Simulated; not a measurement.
Computed with DFT PBE, scalar-relativistic, plane waves, PAW. The screen uses 420 eV, coarse Γ-centred meshes (up to 0.6 Å⁻¹ on the start cell), Gaussian smearing of 0.2 eV, tolerances of 0.08 eV/Å and 0.8 GPa and 16 steps at most, with the symmetry of each start kept. No spin polarisation. Energies are free energies per atom, good to about 0.1 eV/atom between metallic cells, end volumes are rough, and groups of ends are read at 0.1 Å.

Two unrelaxed guesses for Si6Sn:

A.

```
CELL_PARAMETERS angstrom
4.78983 0.00000 0.00000
0.00000 4.78983 0.00000
0.00000 0.00000 4.78983
ATOMIC_POSITIONS crystal
Si 0.00000 0.00000 0.29630
Si 0.00000 0.00000 0.70370
Si 0.29630 0.00000 0.00000
Si 0.70370 0.00000 0.00000
Si 0.00000 0.29630 0.00000
Si 0.00000 0.70370 0.00000
Sn 0.50000 0.50000 0.50000
```

B.

```
CELL_PARAMETERS angstrom
2.05000 -5.28000 0.00000
2.05000 5.28000 0.00000
0.00000 0.00000 12.27000
ATOMIC_POSITIONS crystal
Si 0.42900 0.57100 0.65880
Si 0.42900 0.57100 0.84120
Si 0.97160 0.02840 0.40950
Si 0.02840 0.97160 0.59050
Si 0.75680 0.24320 0.44510
Si 0.24320 0.75680 0.55490
Si 0.57100 0.42900 0.15880
Si 0.57100 0.42900 0.34120
Si 0.02840 0.97160 0.90950
Si 0.97160 0.02840 0.09050
Si 0.75680 0.24320 0.05490
Si 0.24320 0.75680 0.94510
Sn 0.28500 0.71500 0.25000
Sn 0.71500 0.28500 0.75000
```

Question: Does the order of the two change on relaxation?

Answer: As given, B is lower by 2.65 eV/atom. Relaxed, B is lower by 0.78 eV/atom, so the order holds. A goes from Pm-3m at 15.7 Å³/atom to Pm-3m at 27.2 Å³/atom and gains 1.91 eV/atom. B goes from Cmcm at 19.0 Å³/atom to Cmcm at 19.4 Å³/atom and gains 0.04 eV/atom. The closest pair in A goes from Si–Si at 1.95 Å to Si–Si at 2.29 Å. The closest pair in B goes from Si–Si at 2.24 Å to Si–Si at 2.35 Å. At the end: counting Si atoms around Sn (those within 1.25 times the shortest such distance or 1.15 times the sum of covalent radii, 1.27 where that leaves under three; a plus sign parts nearer from farther groups; the shortest distance is added where it exceeds 1.18 times the sum of covalent radii), A has Sn 24 from 4.2 Å and B has Sn 14+4 from 3.2 Å.

Of two of the runs behind this (PBE cell relaxation; inputs of 7 to 14 atoms), the shorter needed 64 s of wall time and the longer 2.8 min, on one thread of AMD EPYC (Zen 3). Launch command: `dft run input.yaml --threads 1 --pin off --max-ram 2560MiB --backend cpu --events-out ev --progress --plain --runs-dir out`. The hosts were shared with other jobs. The program was a development build.
